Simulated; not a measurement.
# LuTe (rocksalt): zero-pressure volume and bulk modulus with rPW86-PBE + rVV10

An exercise on one series of results from a longer session: the logs are not shown, and one member is left open.

Computed with an electronic-structure code (DFT rPW86-PBE + rVV10, scalar-relativistic, plane waves, PAW, unless a step's input says otherwise).

1 further run of the same task is left out (for a known fault of the program).

## The starting structure

The structure is cubic, space group Fm-3m (No. 225). The conventional cell has a = 5.961 Å, b = 5.961 Å, c = 5.961 Å, α = 90.00°, β = 90.00°, γ = 90.00°. Around Lu (site symmetry m-3m) lie 6 Te at 2.98 Å. Te (site symmetry m-3m) has 6 Lu at 2.98 Å as nearest neighbours.

Structure file:

```cif
data_structure
_symmetry_space_group_name_H-M 'Fm-3m'
_symmetry_Int_Tables_number 225
_cell_length_a 5.9610
_cell_length_b 5.9610
_cell_length_c 5.9610
_cell_angle_alpha 90.000
_cell_angle_beta 90.000
_cell_angle_gamma 90.000
_cell_volume 211.82
loop_
_atom_site_label
_atom_site_type_symbol
_atom_site_symmetry_multiplicity
_atom_site_Wyckoff_symbol
_atom_site_fract_x
_atom_site_fract_y
_atom_site_fract_z
_atom_site_occupancy
Lu1 Lu 4 b 0.50000 0.00000 0.00000 1
Te1 Te 4 a 0.00000 0.00000 0.00000 1
```

An earlier run on this cell at PBE gave 3.17 GPa at 26.477 Å³/atom (8×8×8 mesh), no gap. The cell is compressed at this level.

Set-up of the first run:

The input, input.yaml:

```yaml
crystal:
  lattice:
    - [0.0, 2.9804994433, 2.9804994433]
    - [2.9804994433, 0.0, 2.9804994433]
    - [2.9804994433, 2.9804994433, 0.0]
  atoms:
    - { symbol: Lu, position: [0.5, 0.5, 0.5] }
    - { symbol: Te, position: [0.0, 0.0, 0.0] }
basis:
  ecutwfc: 420
  ecutrho_ratio: 4
kpoints:
  mp_grid: { grid: [8, 8, 8] }
hamiltonian:
  xc: { exchange: rpw86, correlation: pbe }
  dispersion: rvv10
scf:
  occupations: { method: gaussian, width: 0.05 }
output:
  forces: true
  stress: true
  eigenvalues: true
```

Started as:

```console
dft run input.yaml --threads 4 --pin off --max-ram 6144MiB --backend cpu --events-out ev --progress --plain --runs-dir out
```

Among the steps run: At the given cell; Stepping to 27.291 Å³/atom; Stepping to 28.198 Å³/atom; Stepping to 28.240 Å³/atom; Volume × 0.98 of the new zero; Volume × 1.02 of the new zero; Volume × 0.96 of the new zero; Volume × 1.04 of the new zero.

One of the session's tables, all rows but one given; the rest of the session is left out.

It belongs to the step «Energy and pressure against volume». 

```
volume (Å³/atom)  energy (meV/atom)  pressure (GPa)
          27.111               9.24            2.72
          27.676                  ?               ?
          28.240               0.00            0.00
          28.805               2.17           -1.22
          29.370               8.38           -2.31
```

Estimate the missing values for volume (Å³/atom) = 27.676.

Worked estimate for «energy (meV/atom)». A straight line through the neighbours (27.111, 9.24) and (28.240, 0.00) gives 9.24 + (0.00 − 9.24) × (27.676 − 27.111) / (28.240 − 27.111) = 4.62; a parabola fitted to 3 rows on both sides gives 2.35.

As computed: energy (meV/atom): 2.28; pressure (GPa): 1.28. In «energy (meV/atom)» the line misses by +2.34 and the parabola by +0.07.

Cost: 9 of the runs behind this (inputs of 2 atoms) took 0.99 to 2.3 s of wall time each (median 1.9 s), on 4 threads of Intel Xeon Platinum 8259CL (Skylake/Cascade Lake). For example: PBE single point, 0.99 s. The hosts were shared, so the times are rough. The program was a development build.
